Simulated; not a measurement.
Method: DFT PBE, scalar-relativistic, plane waves, PAW. All cells share a 420 eV cutoff and Γ-centred k meshes spaced at most about 0.3 Å⁻¹ (about 0.25 or finer for metals, 2π included). No spin polarisation.

Each guess is relaxed in cell and atoms at zero pressure, on a coarse mesh first where it starts far from rest and then on a converged one. The steps can't lower the symmetry of the start, but it can rise. Energies are static (0 K, no zero-point motion).

Two unrelaxed guesses for Ca₂SiN₂:

A.

Space group I4/mmm (No. 139). a = 3.593 Å, b = 3.593 Å, c = 11.367 Å, α = 90.00°, β = 90.00°, γ = 90.00°
```csv
atom,site,symmetry,x,y,z
Ca,4e,4mm,0.0000,0.0000,0.3397
Si,2a,4/mmm,0.0000,0.0000,0.0000
N,4d,-4m2,0.5000,0.0000,0.2500
```

B.

Space group P-3m1 (No. 164). a = 4.114 Å, b = 4.114 Å, c = 6.769 Å, α = 90.00°, β = 90.00°, γ = 120.00°
```tsv
atom	site	symmetry	x	y	z
Ca	2d	3m.	0.6667	0.3333	0.7471
Si	1a	-3m.	0.0000	0.0000	0.0000
N	2d	3m.	0.3333	0.6667	0.6308
```

Problem. Where do they end, and which end is lower?

Solution. B ends lower, by 0.41 eV/atom. A: I4/mmm at 14.7 Å³/atom → I4/mmm at 18.0 Å³/atom; B: P-3m1 at 19.8 Å³/atom → P-3m1 at 15.9 Å³/atom. The shortest distance is 2.33 Å (Ca–N) in the end of A and 2.42 Å (Ca–N) in the end of B. End of A. Conventional cell: a = 4.448 Å, c = 9.087 Å. Ca is surrounded by 4 N at 2.33 Å and 1 Si at 2.96 Å; around Si lie 2 Ca at 2.96 Å and 8 N at 3.18 Å; around N lie 4 Ca at 2.33 Å, 4 N at 3.15 Å and 4 Si at 3.18 Å. End of B. Conventional cell: a = 4.160 Å, c = 5.292 Å. Around Ca lie 4 N at 2.42–2.55 Å, 1 N at 2.74 Å and 3 Si at 2.84 Å; around Si lie 6 N at 2.69 Å and 6 Ca at 2.84 Å; N is surrounded by 4 Ca at 2.42–2.55 Å, 3 Si at 2.69 Å and 1 Ca at 2.74 Å.

Ends held by symmetry can be saddle points. Neither end is the lowest form computed: that has space group R-3m (No. 166) and lies 0.40 eV/atom below the better end. Even the lowest of the cells shown lies +0.04 eV/atom against the elements. A magnetic state wasn't ruled out in cells without spin, among them P-3m1, I4/mmm. Some types were kept out of the candidates beforehand, so the set may lack a known form.
